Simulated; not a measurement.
# Li2WO4: a short molecular-dynamics run

Aim: set Li2WO4 (a slab, 14 atoms, not relaxed) in motion for 30 steps of 1.5 fs at constant energy, with velocities drawn for 1200 K, and see how temperature, energy and positions respond.

Program: an electronic-structure code. Level of theory: DFT PBE, plane waves, PAW, scalar-relativistic, no spin polarisation. These are calculated values, not measurements.

### 1 The structure to begin with

The cell holds 14 atoms (Li4O8W2): a = 5.661 Å, b = 7.567 Å, c = 12.521 Å, α = 90.00°, β = 90.00°, γ = 69.24°.

Structure file:

```xyz
14
Lattice="5.6611 0.0000 0.0000 2.6822 7.0760 0.0000 0.0000 0.0000 12.5210" Properties=species:S:1:pos:R:3 pbc="T T T"
Li    1.3653    1.8034    2.8439
Li    4.8283    6.6544    0.8688
Li    1.2176    2.4474    0.0945
Li    6.0996    4.5882    2.0985
O     0.6525    0.7957    1.0019
O     6.9136    6.1089    1.0407
O     1.9749    3.3101    1.8746
O     4.2744    5.1963    1.9106
W     4.6073    0.6751    1.7694
W     3.6406    3.5977    1.1831
O     3.0104    0.4711    3.0627
O     4.7499    2.6592    2.4950
O     5.3544    0.3223    3.4391
O     3.5956    1.5605    0.6258
```

### 2 Molecular dynamics

File input.yaml:

```yaml
crystal:
  lattice:
    - [5.661131, 0.0, 0.0]
    - [2.682186, 7.076002, 0.0]
    - [0.0, 0.0, 12.521012]
  atoms:
    - { symbol: Li, position: [0.120426, 0.254857, 0.227129] }
    - { symbol: Li, position: [0.407319, 0.940417, 0.069384] }
    - { symbol: Li, position: [0.051209, 0.345879, 0.007545] }
    - { symbol: Li, position: [0.770241, 0.648424, 0.167597] }
    - { symbol: O, position: [0.061987, 0.112456, 0.080016] }
    - { symbol: O, position: [0.812198, 0.863325, 0.083113] }
    - { symbol: O, position: [0.127227, 0.467786, 0.149713] }
    - { symbol: O, position: [0.40712, 0.734359, 0.15259] }
    - { symbol: W, position: [0.768646, 0.0954, 0.141313] }
    - { symbol: W, position: [0.402187, 0.508438, 0.094488] }
    - { symbol: O, position: [0.500218, 0.066577, 0.244603] }
    - { symbol: O, position: [0.660993, 0.375799, 0.199263] }
    - { symbol: O, position: [0.924236, 0.045548, 0.274665] }
    - { symbol: O, position: [0.530662, 0.220529, 0.049983] }
kpoints:
  mp_grid: { grid: [3, 2, 2] }
magnetization:
  spin_polarized: false
scf:
  occupations: { method: gaussian, width: 0.1 }
hamiltonian:
  pseudopotentials: { kind: paw }
  xc: pbe
basis:
  ecutwfc: 420
md:
  timestep: 1.5
  n_steps: 30
  ensemble: nve
  temperature: 1200.0
  initial_velocities: maxwell_boltzmann
  seed: 119406
```

Run with:

```bash
> dft run input.yaml --threads 2 --pin off --max-ram 2560MiB --backend cpu --events-out ev --progress --plain --runs-dir out
```

**Question.** What will these runs give? Wanted: temperature, first and last step; temperature, second half; potential energy, second half; largest change of the total energy; mean square displacement, second half.

**Answer**, as computed:

```
                             quantity                             value
                               length                30 steps of 1.5 fs
     temperature, first and last step                   1200 and 3869 K
             temperature, second half  mean 3384 K, from 3140 to 3869 K
        potential energy, second half      -263 meV/atom from the start
   largest change of the total energy                     1.01 meV/atom
mean square displacement, second half     Li 0.395, O 0.359, W 0.031 Å²
```

**Reading.** The temperature starts at 1200 K and averages 3384 K in the second half, where it ranges from 3140 to 3869 K; the start was no minimum (force components up to 6.6 eV/Å), and the potential energy that it sheds (263 meV/atom) turns into motion. The total energy strays from its start by at most 1.01 meV/atom, 0.3 % of the mean kinetic energy, so a step of 1.5 fs is short enough over this time. By the end 1 of 14 atoms (1 O) stand more than 1.31 Å from where they began, which a hop or a large turn of a group can both give. A run of 45 fs with 14 atoms shows the motion but fixes no equilibrium value.

The run behind this (14 atoms in its input) took 3.1 min of wall time on 2 threads of AMD EPYC 7B13 (Zen 3), with a peak memory of 0.95 GiB. The host was shared with other jobs. The program was a development build.
